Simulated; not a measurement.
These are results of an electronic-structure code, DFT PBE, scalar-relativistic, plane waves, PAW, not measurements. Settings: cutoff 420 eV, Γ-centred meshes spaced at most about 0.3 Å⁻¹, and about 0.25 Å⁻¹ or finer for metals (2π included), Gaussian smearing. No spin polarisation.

All energies are static (0 K, no zero-point motion).

Problem. Which of these relaxed structures of Lu2AlN3 is the lowest in energy?
A.

```
Lu Al N
1.0
     2.85589    1.64885    2.80668
    -2.85589    1.64885    2.80668
     0.00000   -3.29770    2.80668
Lu Al N
2 1 3
Direct
  0.67566 0.67566 0.67566
  0.32434 0.32434 0.32434
  0.00000 0.00000 0.00000
  0.00000 0.50000 0.00000
  0.50000 0.00000 0.00000
  0.00000 0.00000 0.50000
```

B.

```
Lu Al N
1.0
     3.31803    0.00000    0.00000
    -1.65901    2.87350    0.00000
     0.00000    0.00000    8.73115
Lu Al N
2 1 3
Direct
  0.66667 0.33333 0.33230
  0.66667 0.33333 0.66770
  0.00000 0.00000 0.00000
  0.66667 0.33333 0.91156
  0.66667 0.33333 0.08844
  0.33333 0.66667 0.50000
```

Solution. A. The other, B, lies 0.33 eV/atom higher. Forms: A R-3m; B P-6m2. Counting N atoms around Al and Lu (those within 1.25 times the shortest such distance or 1.15 times the sum of covalent radii; a plus sign parts nearer from farther groups): A has Lu 3, Al 6; B has Lu 1+3, Al 6. B holds N–N pairs (shortest 1.54 Å); in A the shortest N–N distance is 2.86 Å. Both come from invented guesses.

Cells relaxed within their symmetry can be saddle points. Some structure types and database cells were kept out of the candidates from the start, so a known form may be missing.
